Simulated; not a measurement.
What DFT gives for K3As

```yaml
crystal:
  lattice:
    - [2.84937, 4.93525, 0.00000]
    - [-2.84937, 4.93525, 0.00000]
    - [0.00000, 0.00000, 10.06367]
  atoms:
    - { symbol: As, position: [0.33330, 0.33340, 0.25000] }
    - { symbol: As, position: [0.66660, 0.66670, 0.75000] }
    - { symbol: K, position: [0.33330, 0.33340, 0.58330] }
    - { symbol: K, position: [0.66660, 0.66670, 0.08330] }
    - { symbol: K, position: [0.33330, 0.33340, 0.91670] }
    - { symbol: K, position: [0.66670, 0.66670, 0.41670] }
    - { symbol: K, position: [0.00000, 0.00000, 0.25000] }
    - { symbol: K, position: [0.00000, 0.00000, 0.75000] }
```

Method: r2SCAN, no spin polarisation; PAW, plane waves to 500 eV, 7×7×4 Γ-centred mesh, fermi-dirac occupations (width 0.1 eV), atoms fixed.

(1) Is it stable against the elements?

(2) Metal or insulator? Give the gap.

(3) Describe some of the short contacts.

(4) Which element gives electrons and which takes them?

(5) Are the atoms at rest?

(6) What does the stress say?

(7) Which orbitals make up the band edges?

Origin: a known structure type with other elements, at an estimated volume, so it need not be a known compound.

Answers

(1) -0.46 eV an atom against the elements' usual phases (free molecules for gases, crystals otherwise, with no correction for O₂ or N₂), so it is bound against them; other compounds may still compete. Relaxing would lower it.

(2) The gap is 0.60 eV, indirect (the least direct gap found is 0.69 eV).

(3) As–K at 3.29 Å: least valence density 0.10 e/Å³ and ELF 0.07 there, a closed-shell (ionic or weak) contact. K–K at 3.36 Å: least valence density 0.03 e/Å³ and ELF 0.01 there, so no covalent bond. These are pseudo-fields; inside the PAW spheres they differ from the all-electron ones.

(4) Bader charges in e: K +0.69, As -2.08. In the mean K gives up most and As takes most.

(5) Nearly at rest: the largest force is 0.039 eV/Å.

(6) The pressure is 0.8 GPa (compression positive), so with the atoms held at these fractions the cell would first expand.

(7) Within 0.7 eV of the edges, the states project mainly on As p (87 %) below the gap and on K s (54 %), As p (20 %) and As s (14 %) above it.

Run time: the run behind this (8 atoms in its input) took 2 min of wall time on one thread (processor not recorded). The program was a development build.
